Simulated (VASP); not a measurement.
# BN: hybrid whose share of exact exchange follows its own dielectric constant

BN, F-43m (no. 216), 2 atoms in the cell. Dielectric-dependent range-separated hybrid (a quarter at short range), share of exact exchange made self-consistent with the dielectric constant; PAW potentials N, B (PBE set).

Valence electrons counted for the screening: 8; Cycles of the dielectric constant: 3.

## Input

INCAR.step1:
```
  PREC = Accurate
  ENCUT = 450
  EDIFF = 1E-8
  ISMEAR = 0
  SIGMA = 0.02
  LREAL = False
  LASPH = True
  GGA_COMPAT = False
  ALGO = Normal
  NELM = 150
  ISIF = 2
  LWAVE = True
  LCHARG = False
  GGA = PE
  LCALCEPS = True
  KPAR = 4
```

INCAR.step2, as INCAR.step1 but for:
```
- EDIFF = 1E-8
+ EDIFF = 1E-7
+ LHFCALC = True
+ LMODELHF = True
+ AEXX = 0.2202
+ BEXX = 0.25
+ HFSCREEN = 1.276
+ PRECFOCK = Fast
+ NKRED = 2
+ ISTART = 1
+ HFRCUT = -1
```

INCAR.step3, as INCAR.step2 but for:
```
- AEXX = 0.2202
+ AEXX = 0.2236
```

INCAR.step4 changes the same tag again: AEXX = 0.2237.

INCAR.step5, as INCAR.step4 but for:
```
- EDIFF = 1E-7
- LWAVE = True
- NKRED = 2
- LCALCEPS = True
+ EDIFF = 1E-6
+ LWAVE = False
```

KPOINTS:
```
k-points
0
Gamma
  4 4 4
```

KPOINTS_OPT:
```
path GXWKGLUWLK,UX
5
line-mode
reciprocal
 0.0000000000  0.0000000000  0.0000000000  G
 0.5000000000  0.0000000000  0.5000000000  X

 0.5000000000  0.0000000000  0.5000000000  X
 0.5000000000  0.2500000000  0.7500000000  W

 0.5000000000  0.2500000000  0.7500000000  W
 0.3750000000  0.3750000000  0.7500000000  K

 0.3750000000  0.3750000000  0.7500000000  K
 0.0000000000  0.0000000000  0.0000000000  G

 0.0000000000  0.0000000000  0.0000000000  G
 0.5000000000  0.5000000000  0.5000000000  L

 0.5000000000  0.5000000000  0.5000000000  L
 0.6250000000  0.2500000000  0.6250000000  U

 0.6250000000  0.2500000000  0.6250000000  U
 0.5000000000  0.2500000000  0.7500000000  W

 0.5000000000  0.2500000000  0.7500000000  W
 0.5000000000  0.5000000000  0.5000000000  L

 0.5000000000  0.5000000000  0.5000000000  L
 0.3750000000  0.3750000000  0.7500000000  K

 0.6250000000  0.2500000000  0.6250000000  U
 0.5000000000  0.0000000000  0.5000000000  X
```

POSCAR:
```
BN
1.0
    0.0000000000      1.8130010000      1.8130010000
    1.8130010000      0.0000000000      1.8130010000
    1.8130010000      1.8130010000      0.0000000000
N B
1 1
Direct
    0.2500000000      0.2500000000      0.2500000000
    0.0000000000      0.0000000000      0.0000000000
```

Commands (each step's output is kept before the next begins):
```
cat potpaw_PBE.64/N/POTCAR potpaw_PBE.64/B/POTCAR > POTCAR
cp INCAR.step1 INCAR
mpirun -np 4 vasp_std > vasp.out
cp INCAR.step2 INCAR
mpirun -np 4 vasp_std > vasp.out
cp INCAR.step3 INCAR
mpirun -np 4 vasp_std > vasp.out
cp INCAR.step4 INCAR
mpirun -np 4 vasp_std > vasp.out
cp INCAR.step5 INCAR
mpirun -np 4 vasp_std > vasp.out
```

## Result

- Gap, path and mesh (eV): 6.35
- Direct gap, path and mesh (eV): 11.05
- Share of exact exchange (from 1/ε∞): 0.224
- Screening parameter (1/Å): 1.28

Cycles:

| Step | Dielectric constant | Exact exchange at long range | Gap on the mesh (eV) |
|---|---|---|---|
| 0 | 4.54 | - | 4.42 |
| 1 | 4.47 | 0.220 | 6.82 |
| 2 | 4.47 | 0.224 | 6.86 |
| 3 | 4.47 | 0.224 | 6.86 |

Limits: Unscreened exchange converges slowly with the k mesh, and this mesh is modest; the dielectric constant comes from finite fields on this mesh and isn't converged with it; the cycles sample the exchange on half the mesh in each direction and the last run on all of it, so only the last gap is the result.

VASP 6.6.1 took 93 s on 4 cores (Intel Xeon Platinum 8559C (Emerald Rapids)), a shared host.
